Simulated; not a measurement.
A generator proposed this cell of BAs.

Space group Pnma (No. 62). a = 5.014 Å, b = 3.269 Å, c = 5.315 Å, α = 90.00°, β = 90.00°, γ = 90.00°
```
atom  site  symmetry       x       y       z
   B    4c       .m. 0.1000  0.2500  0.6600
  As    4c       .m. 0.7200  0.2500  0.5050
```

Method: DFT PBE, scalar-relativistic, plane waves, PAW. Plane waves to 420 eV, a k mesh through Γ of 4×6×4 on the computed 8-atom cell and Gaussian smearing (0.10 eV); no spin polarisation.

Energies over the elements count from the elements' standard structures at the same level, with no fitted energy shifts.

Task: How far from equilibrium is it?

Result: The pressure is 42.3 GPa (the mean over three directions, positive in compression), the largest force is 2.66 eV/Å, and the energy is +0.98 eV/atom against the elements. The shortest distance is 1.88 Å.

Task: How much does it gain on relaxing, and where does it end?

Result: Relaxing gains about 0.77 eV/atom in 18 ionic steps and ends at +0.216 eV/atom on the finer mesh. The symmetry stays Pnma (No. 62). The volume per atom grows by 49.6 %, from 10.9 to 16.3 Å³. The shortest distance goes from 1.88 Å (B–As) to 2.04 Å (B–As). Conventional cell: a = 6.635 Å, b = 3.439 Å, c = 5.712 Å. B is surrounded by 4 As at 2.04–2.15 Å; As has 4 B at 2.04–2.15 Å.

The last run used a 6×10×6 mesh (in the run's order of axes) for its 8-atom cell and Gaussian smearing of 0.02 eV. The reference form of As is held partly by dispersion forces, which this level lacks. The relaxation can't lower the symmetry of the start. A structure relaxed within its symmetry needn't be a true minimum. Another cell of BAs relaxed alike, in Pmmn, lies 39 meV/atom lower, so this cell isn't the stable form at this level.

Wall-clock times, where recorded: PBE single point (8 atoms), 14 s; PBE cell relaxation (3 runs, 8 to 12 atoms), 3.4 to 5 min each. They ran on one thread of Intel Xeon at 2.5 GHz (Skylake/Cascade Lake). Launch command: `dft run input.yaml --threads 1 --pin off --max-ram 2560MiB --backend cpu --events-out ev --progress --plain --runs-dir out`. This isn't a like-for-like benchmark. The hosts were shared, so the times are rough. The program was a development build.
